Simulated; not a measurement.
The elements of this relaxed trial crystal are hidden behind letters.

```
lattice vectors (Å)
  -1.8057    5.7151    2.8070
   1.8057   -5.7151    2.8070
   1.8057    5.7151   -2.8070
fractional positions
X 0.6579 0.9909 0.6670
X 0.3239 0.9909 0.3330
Z 0.6143 0.7665 0.8478
Z 0.9186 0.7665 0.1522
Z 0.2352 0.7352 0.5000
```

These are results of an electronic-structure code, DFT PBE, scalar-relativistic, plane waves, PAW, not measurements. Settings of the last relaxation (5-atom cell): 420 eV, 10×10×10 k points, Gaussian smearing of 0.10 eV, no spin polarisation.

```
Space group                                 : Imm2 (No. 44)
Conventional cell                           : a = 3.611 Å, b = 11.430 Å, c = 5.614 Å
Volume per atom                             : 23.17 Å³
Density                                     : 4.03 g/cm³
Formation energy                            : +0.05 eV/atom
Gap on the 10×10×10 mesh of the 5-atom cell : 0 eV (a metal)
```

Energies are uncorrected and count from the elements' standard states at the same level.

**Question.** X is a p-block element of period 3 and Z is a p-block element of period 4. Which elements are they?

**Answer.** X = Si, Z = As, so the formula is Si2As3. Density times volume gives a mean mass of 4.03 × 23.17/1.6605 = 56.2 u per atom, and this set has 56.2 u. Among the elements that the hints allow, noble gases aside, only these give it. Around Si lie 4 As at 2.38–2.42 Å; As on a site of symmetry m has 3 Si at 2.38–2.42 Å; As on a site of symmetry mm2 is surrounded by 2 Si at 2.39 Å.

An odd number of electrons in the primitive cell allows no gap without spin; a larger cell or a magnetic state could open one. The cell is a metal run without spin; a magnetic state may lie lower. Symmetry constrained the relaxation, so the result can be a saddle point. Another cell of the same search, in P-3m1, lies 114 meV/atom lower, so this cell isn't the stable form at this level.

Timing: 3 of the runs behind this (PBE cell relaxation; inputs of 5 to 10 atoms) took 76 s to 10 min of wall time each, on one thread of Intel Xeon at 2.5 GHz (Skylake/Cascade Lake). Launch command: `dft run input.yaml --threads 1 --pin off --max-ram 2560MiB --backend cpu --events-out ev --progress --plain --runs-dir out`. The hosts were shared with other jobs. The program was a development build.
